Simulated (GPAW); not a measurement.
# CuO (P6_3mc) in GPAW: notebook

Aim: see how the results for CuO move with the level of theory and the settings. Levels: LDA, PBE, r2SCAN, PW91, vdW-DF-cx. Tasks: band structure.

All numbers are computed with GPAW 26.7.0; they aren't measurements. Logs are shortened: lines on timing, memory, paths and dates and some standing lists are left out, and cuts for length are marked. The log counts tension as positive stress, the text compression.

## 1. The structure

Symmetry: P6_3mc, No. 186, hexagonal system. The conventional cell has a = 3.288 Å, b = 3.288 Å, c = 5.385 Å, α = 90.00°, β = 90.00°, γ = 120.00°. Cu (site symmetry 3m) is surrounded by 4 O at 2.01 to 2.02 Å. Around O (site symmetry 3m) lie 4 Cu at 2.01 to 2.02 Å.

Measurements of this composition are mostly on another form, of space group No. 15.

## 2. Band structure, LDA

Input file run.py:

```python
from ase.dft.bandgap import bandgap
from ase.io import read, write
from ase.units import GPa
from gpaw import GPAW, PW

atoms = read('POSCAR')

calc = GPAW(mode=PW(800),
            xc='LDA',
            kpts={'size': (6, 6, 3), 'gamma': True},
            occupations={'name': 'fermi-dirac', 'width': 0.05},
            nbands=33,
            convergence={'density': 1e-05, 'energy': 1e-05},
            maxiter=150,
            txt='gpaw.txt')
atoms.calc = calc
energy = atoms.get_potential_energy()
forces = atoms.get_forces()
stress = atoms.get_stress()
calc.write('gs.gpw')
write('result.traj', atoms)
print(f'Energy: {energy:.6f} eV')
print('Forces (eV/A):')
print(forces.round(4))
print('Stress (GPa):', (stress / GPa).round(3))
print('Fermi level:', round(calc.get_fermi_level(), 4), 'eV')
print(f'Gap: {bandgap(calc)[0]:.4f} eV, direct: {bandgap(calc, direct=True)[0]:.4f} eV')

path = atoms.cell.bandpath('GMKGALHA,LM,KH', npoints=80, eps=1e-4)
bs_calc = calc.fixed_density(kpts=path, symmetry='off', nbands=48,
                             convergence={'bands': 'CBM+6.0', 'eigenstates': 1e-6}, txt='bands.txt')
bs = bs_calc.band_structure()
bs.write('bs.json')
print(f'Gap on the path: {bandgap(bs_calc)[0]:.4f} eV')
```

Input file POSCAR:

```
CuO
1.0
    3.2880244267      0.0000000000      0.0000000000
   -1.6440122134      2.8475126818      0.0000000000
    0.0000000000      0.0000000000      5.3850248600
Cu O
2 2
Direct
    0.6666666667      0.3333333333      0.0000000000
    0.3333333333      0.6666666667      0.5000000000
    0.6666666667      0.3333333333      0.6252000000
    0.3333333333      0.6666666667      0.1252000000
```

Potentials or basis: the program's PAW data sets (release 1.2.1) made for this functional, pw.

Started as:

```bash
> OMP_NUM_THREADS=1 python run.py
```

gpaw.txt:

```text
__  _  _
 | _ |_)|_||  |
 |__||  | ||/\| - 26.7.0

Input parameters:
  mode=PW(ecut=800.0),
  convergence={'density': 1e-05, 'energy': 1e-05},
  kpts=MonkhorstPack(size=(6, 6, 3), gamma=True),
  maxiter=150,
  nbands=33,
  occupations=Occupations(name='fermi-dirac', width=0.05),
  xc=XC(name='LDA')

Diagonalizing LCAO Hamiltonian
Converting LCAO to pw mode

        Cu O

        O
           Cu

Atoms  # Å, Bohr magnetons
|   | symbol |         x |        y |        z |    initial magnetic moments |
|---|--------|-----------|----------|----------|-----------------------------|
| 0 |     Cu |  1.644012 | 0.949171 | 0.000000 | ( 0.0000,  0.0000,  0.0000) |
| 1 |     Cu | -0.000000 | 1.898342 | 2.692512 | ( 0.0000,  0.0000,  0.0000) |
| 2 |      O |  1.644012 | 0.949171 | 3.366718 | ( 0.0000,  0.0000,  0.0000) |
| 3 |      O | -0.000000 | 1.898342 | 0.674205 | ( 0.0000,  0.0000,  0.0000) |

Unit cell  # Å
| periodic |         x |        y |        z |  lengths |     angles |
|----------|-----------|----------|----------|----------|------------|
|      yes |  3.288024 | 0.000000 | 0.000000 | 3.288024 |  90.000000 |
|      yes | -1.644012 | 2.847513 | 0.000000 | 3.288024 |  90.000000 |
|      yes |  0.000000 | 0.000000 | 5.385025 | 5.385025 | 120.000000 |

Number of symmetries: 6
Symmetry operations  # r_c * U_cc + t_c -> r_c
|   | kind |            matrix            |
|---|------|------------------------------|
| 0 |  σ   |  1, 1, 0,  0,-1, 0,  0, 0, 1 |
| 1 |  E   |  1, 0, 0,  0, 1, 0,  0, 0, 1 |
| 2 |  C3  |  0, 1, 0, -1,-1, 0,  0, 0, 1 |
| 3 |  σ   |  0,-1, 0, -1, 0, 0,  0, 0, 1 |
| 4 |  σ   | -1, 0, 0,  1, 1, 0,  0, 0, 1 |
| 5 |  C3  | -1,-1, 0,  1, 0, 0,  0, 0, 1 |

BZ-sampling:
  Number of BZ points: 108
  Number of IBZ points: 17

  Monkhorst-Pack size: [6, 6, 3]
  Monkhorst-Pack shift: [0.08333333333333333, 0.08333333333333333, 0.0]

K-points  # in reciprocal-cell coordinates
|     |                                coordinates |     weight |
|-----|--------------------------------------------|------------|
|   0 | (  0.00000000,   0.00000000,   0.00000000) | 0.00925926 |
|   1 | (  0.00000000,   0.00000000,   0.33333333) | 0.01851852 |
|   2 | (  0.16666667,   0.00000000,  -0.33333333) | 0.05555556 |
|   3 | (  0.16666667,   0.00000000,   0.00000000) | 0.05555556 |
|   4 | (  0.16666667,   0.00000000,   0.33333333) | 0.05555556 |
|   5 | (  0.33333333,  -0.16666667,   0.00000000) | 0.05555556 |
|   6 | (  0.33333333,  -0.16666667,   0.33333333) | 0.11111111 |
|   7 | (  0.33333333,   0.00000000,  -0.33333333) | 0.05555556 |
|   8 | (  0.33333333,   0.00000000,   0.00000000) | 0.05555556 |
|   9 | (  0.33333333,   0.00000000,   0.33333333) | 0.05555556 |
| ... |                                            |            |
|  16 | (  0.50000000,   0.50000000,   0.33333333) | 0.05555556 |

Plane wave coefficients: 2617
Cutoff: 800.0 eV

Spin-components: 1 (collinear spins)
Bands:           33
Projectors:      22
Spin-degeneracy: 2
Datatype:        complex128

Parallelization:
  kpt:    1
  domain: 1
  band:   1

Density:
  Valence electrons: 34.0
  Components: 1
  Grid points: [24 24 36]
  Charge: 0.0  # |e|

Potential:
  Grid points: [24 24 36]

species:
  Cu:
    name:    Copper
    Z:       29.0
    valence: 11
    core:    18
    charge:  0.0  # [|e|]
    compensation charges:
      type: gauss
      rc: 0.33  # [Å]
      lmax: 2
    cutoffs:
      filter: 2.06  # [Å]
      core: 2.43  # [Å]
    projectors
    | kind |    occ | energy [eV] | rcut [Å] |
    |------|--------|-------------|----------|
    |   4s |  1.000 |      -4.857 |    1.164 |
    |   4p |  0.000 |      -0.783 |    1.164 |
    |   3d | 10.000 |      -5.324 |    1.058 |
    |    s |        |      22.354 |    1.164 |
    |    p |        |      26.429 |    1.164 |
    |    d |        |      21.887 |    1.058 |

    Using partial waves for Cu as LCAO basis

  O:
    name:    Oxygen
    Z:       8.0
    valence: 6
    core:    2
    charge:  0.0  # [|e|]
    compensation charges:
      type: gauss
      rc: 0.21  # [Å]
      lmax: 2
    cutoffs:
      filter: 1.17  # [Å]
      core: 0.83  # [Å]
    projectors
    | kind |    occ | energy [eV] | rcut [Å] |
    |------|--------|-------------|----------|
    |   2s |  2.000 |     -23.752 |    0.688 |
    |   2p |  4.000 |      -9.195 |    0.598 |
    |    s |        |       3.459 |    0.688 |
    |    p |        |      18.016 |    0.598 |
    |    d |        |       0.000 |    0.619 |

    Using partial waves for O as LCAO basis

Reference energy: -93958.010232  # eV

eigensolver:
  PPCG
  Converge bands: occupied
  niter=2

density mixing:
  MSR1-Mixer
  Pratt-step length: 0.05
  Maximum mixing coefficient: 0.75
  Old densities: 10
  SVD Regularization: 0.005
  Good broyden scale: 1.0
  Trust region scale: 1.0
  Backstep threshold: 4.0
  History deletion threshold: 6.0
  Fourier metric: weight=20.0, sigma=0.015

occupation numbers:
  Fermi-Dirac:
    width: 0.0500  # eV

poisson solver:
  ecut: 6400.0  # eV

xc functional:
  name: None

convergence criteria:
- Maximum integral of absolute [dens]ity change: 1e-05 electrons / valence electron
- Maximum [total energy] change in last 3 cyles: 1e-05 eV / valence electron
- Maximum integral of absolute [eigenst]ate change: 4e-08 eV^2 / valence electron
maximum number of iterations: 150

SCF iterations
|iter     | |      energy | eigst |  dens |
|---------|-|-------------|-------|-------|
|iter:   1| |  -28.328629 | +0.31 |       |
|iter:   2| |  -25.802561 | -1.54 | -0.89 |
|iter:   3| |  -22.566408 | -0.98 | -0.98 |
|iter:   4| |  -22.505340 | -3.33 | -1.55 |
|iter:   5| |  -22.906759 | -2.37 | -1.70 |
|iter:   6| |  -22.454751 | -2.59 | -1.33 |
|iter:   7| |  -22.448028 | -4.19 | -2.14 |
|iter:   8| |  -22.447936 | -5.53 | -2.86 |
|iter:   9| |  -22.447977c| -5.36 | -3.07 |
|iter:  10| |  -22.447918c| -5.73 | -3.30 |
|iter:  11| |  -22.447895c| -6.48 | -3.68 |
|iter:  12| |  -22.447894c| -7.45c| -4.18 |
|iter:  13| |  -22.447893c| -8.05c| -4.91 |
|iter:  14| |  -22.447893c| -8.73c| -5.57c|

Converged in 14 steps
Energy contributions relative to reference atoms: (reference = -93958.010232)

Energy contributions:
  Kinetic:         -17.236861
  Coulomb:           7.748411
  Zero:              0.562334
  External:          0.000000
  Xc:              -13.492985
  Entropy:          -0.057584
  Spinorbit:         0.000000
  ----------------------------
  Free energy:     -22.476685
  Extrapolated:    -22.447893

dipole moment: (-0.000000, -0.000000, -12.990342)  # |e|*Ang

Fermi level: 3.269
Eigenvalues  # (at kpt = [0.000, 0.000, 0.000])
| band index |      eig [eV] | occ [0-2] |
|------------|---------------|-----------|
|          0 |       -14.691 |     2.000 |
|        ... |               |           |
|          5 |        -1.064 |     2.000 |
|          6 |        -0.892 |     2.000 |
|          7 |        -0.892 |     2.000 |
|          8 |         1.299 |     2.000 |
|          9 |         1.299 |     2.000 |
|         10 |         1.560 |     2.000 |
[... 8 lines left out ...]
|         19 |         8.811 |     0.000 |
|         20 |        10.888 |     0.000 |
|        ... |               |           |
|         32 |        24.392 |     0.000 |

No gap
No difference between direct/indirect transitions

Forces  # eV/Ang
|       x |        y |        z |
|---------|----------|----------|
| 0.00000 | -0.00000 | -0.03280 |  # Cu   0
| 0.00000 | -0.00000 | -0.03285 |  # Cu   1
| 0.00000 | -0.00000 |  0.03283 |  # O    2
| 0.00000 |  0.00000 |  0.03279 |  # O    3

Stress tensor  # eV/Ang^3
|         x |        y |         z |
|-----------|----------|-----------|
|  0.124075 | 0.000000 | -0.000000 |
|  0.000000 | 0.124075 |  0.000000 |
| -0.000000 | 0.000000 |  0.116871 |

# Writing to gs.gpw (mode='')
```

bands.txt:

```text
Diagonalizing LCAO Hamiltonian
Converting LCAO to pw mode
convergence criteria:
- Maximum integral of absolute [eigenst]ate change: 1e-06 eV^2 / valence electron
maximum number of iterations: 150

SCF iterations
|iter     | |      energy | eigst |  dens |
|---------|-|-------------|-------|-------|
|iter:   1| |             | +0.58 |       |
[... 85 lines left out ...]
         [0.5       , 0.        , 0.        ],
         [0.33333333, 0.33333333, 0.        ],
         [0.33333333, 0.33333333, 0.08333333],
         [0.33333333, 0.33333333, 0.16666667],
         [0.33333333, 0.33333333, 0.25      ],
         [0.33333333, 0.33333333, 0.33333333],
         [0.33333333, 0.33333333, 0.41666667],
         [0.33333333, 0.33333333, 0.5       ]])),
  maxiter=150,
  nbands=48,
  occupations=Occupations(name='fermi-dirac', width=0.05),
  symmetry=Symmetry(point_group=False, time_reversal=False),
  xc=XC(name='LDA')
```

It took 2.2 min on 1 thread of Arm Neoverse V1, shared host; peak memory 0.44 GiB.

What came out:

* Free energy: -22.4767 eV
* Pressure: -19.5 GPa
* Largest force: 0.033 eV/Å
* Band gap along the path: none (metal or under the smearing width)

Forces in eV/Å, atoms in the order of the input:
```
Cu   0.000  0.000 -0.033
Cu   0.000  0.000 -0.033
O    0.000  0.000  0.033
O    0.000  0.000  0.033
```

Levels at the corners of the path, in eV from the Fermi level:
```tsv
point	band 14	band 15	band 16	band 17	band 18	band 19	band 20
Γ	0.01	0.01	0.64	0.73	0.73	0.91	5.54
M	-1.54	-1.18	-1.07	-0.17	0.01	5.85	6.75
K	-1.29	-1.29	-0.62	-0.60	-0.60	7.66	7.66
Γ	0.01	0.01	0.64	0.73	0.73	0.91	5.54
A	-0.66	0.37	0.37	0.37	0.37	3.31	3.31
L	-1.55	-0.49	-0.49	-0.45	-0.45	5.91	5.91
H	-1.44	-1.10	-1.10	-0.41	-0.41	7.87	7.87
A	-0.66	0.37	0.37	0.37	0.37	3.31	3.31
L	-1.55	-0.49	-0.49	-0.45	-0.45	5.91	5.91
M	-1.54	-1.18	-1.07	-0.17	0.01	5.85	6.75
K	-1.29	-1.29	-0.62	-0.60	-0.60	7.66	7.66
H	-1.44	-1.10	-1.10	-0.41	-0.41	7.87	7.87
```

Caveat: the k mesh is coarse (spacing up to 0.39 Å⁻¹), so the values aren't converged; with this Cu data set, volumes or pressures lay over 1.5 % or 2 GPa off other programs in two to four cells of ten; the run has no spin polarisation; semilocal functionals often make such compounds metallic where correlation or magnetic order opens a gap, which also shifts bond lengths.

## 3. Band structure, PBE

run.py, as its differences from that of step 2:

```diff
@@ -8,3 +8,3 @@
 calc = GPAW(mode=PW(800),
-            xc='LDA',
+            xc='PBE',
             kpts={'size': (6, 6, 3), 'gamma': True},
```

POSCAR is that of step 2.

Potentials or basis: GPAW PAW data sets (gpaw-data 1.2.1), pw.

Started as:

```bash
> OMP_NUM_THREADS=1 python run.py
```

It took 2.2 min on 1 thread of Arm Neoverse V1, shared host; peak memory 0.44 GiB.

The run converged. Its results:

```
Free energy             : -19.2929 eV
Pressure                : -7.9 GPa
Largest force           : 0.042 eV/Å
Band gap along the path : none (metal or under the smearing width)
```

Forces in eV/Å, atoms in the order of the input:
```
Cu   0.000  0.000 -0.042
Cu   0.000  0.000 -0.042
O    0.000  0.000  0.042
O    0.000  0.000  0.042
```

Stress tensor (GPa, compression positive):
```
-8.36  0.00  0.00
 0.00 -8.36  0.00
 0.00  0.00 -7.10
```

Levels at the corners of the path, in eV from the Fermi level:
```tsv
point	band 16	band 17	band 18	band 19	band 20
Γ	0.63	0.73	0.73	0.96	5.66
M	-1.05	-0.17	0.01	5.95	6.86
K	-0.61	-0.60	-0.60	7.77	7.77
Γ	0.63	0.73	0.73	0.96	5.66
A	0.37	0.37	0.37	3.37	3.37
L	-0.48	-0.45	-0.45	6.02	6.02
H	-1.09	-0.41	-0.41	7.99	7.99
A	0.37	0.37	0.37	3.37	3.37
L	-0.48	-0.45	-0.45	6.02	6.02
M	-1.05	-0.17	0.01	5.95	6.86
K	-0.61	-0.60	-0.60	7.77	7.77
H	-1.09	-0.41	-0.41	7.99	7.99
```

Caveat: the k mesh is coarse (spacing up to 0.39 Å⁻¹), so the values aren't converged; with this Cu data set, volumes or pressures lay over 1.5 % or 2 GPa off other programs in two to four cells of ten; the run has no spin polarisation; semilocal functionals often make such compounds metallic where correlation or magnetic order opens a gap, which also shifts bond lengths.

[end of part 1 of 2]
